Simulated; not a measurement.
**Is this NbP structure stable?**

It was reached by relaxing an invented guess, and it needn't be the stable form of this composition.

The calculation used DFT PBE, scalar-relativistic, plane waves, PAW. Cutoff 420 eV, Γ-centred 18×18×16 mesh (2-atom cell), Gaussian smearing of 0.10 eV, no spin polarisation.

```yaml
crystal:
  lattice:
    - [3.32971, 0.00000, 0.00000]
    - [-1.66485, 2.88361, 0.00000]
    - [0.00000, 0.00000, 3.34172]
  atoms:
    - { symbol: Nb, position: [0.00000, 0.00000, 0.50000] }
    - { symbol: P, position: [0.66667, 0.33333, 0.00000] }
```

Formation energies are uncorrected and refer to the elements' standard structures at the same level. The references include black phosphorus.

Problem. These tests were run: energy against the elements; random kick, then relaxation without symmetry; phonons at Γ. What do they show?

Solution.

```
                                         test                        result
                  energy against the elements                 −1.03 eV/atom
random kick, then relaxation without symmetry                       returns
                                 phonons at Γ  lowest optical mode 325 cm⁻¹
```

It fails none of these tests. Other phases of the system weren't compared here, so this isn't yet thermodynamic stability. Phonons away from Γ weren't computed.

The reference form of P is held partly by dispersion forces, which this level lacks. The kick test ran on a coarse mesh. The run for the phonons used an 18×18×16 k mesh and Fermi–Dirac smearing of 0.15 eV.

Wall-clock times, where recorded: PBE single point (2 runs, 2 atoms), 4.4 to 8.5 s each; PBE cell relaxation (3 runs, 2 atoms), 7.6 s to 2.6 min each; PBE phonon run, 4.1 min. They ran on one thread of Arm Neoverse N1. Launch command: `dft run input.yaml --threads 1 --pin off --max-ram 2560MiB --backend cpu --events-out ev --progress --plain --runs-dir out`. This isn't a like-for-like benchmark. The hosts were shared with other jobs. The program was a development build.
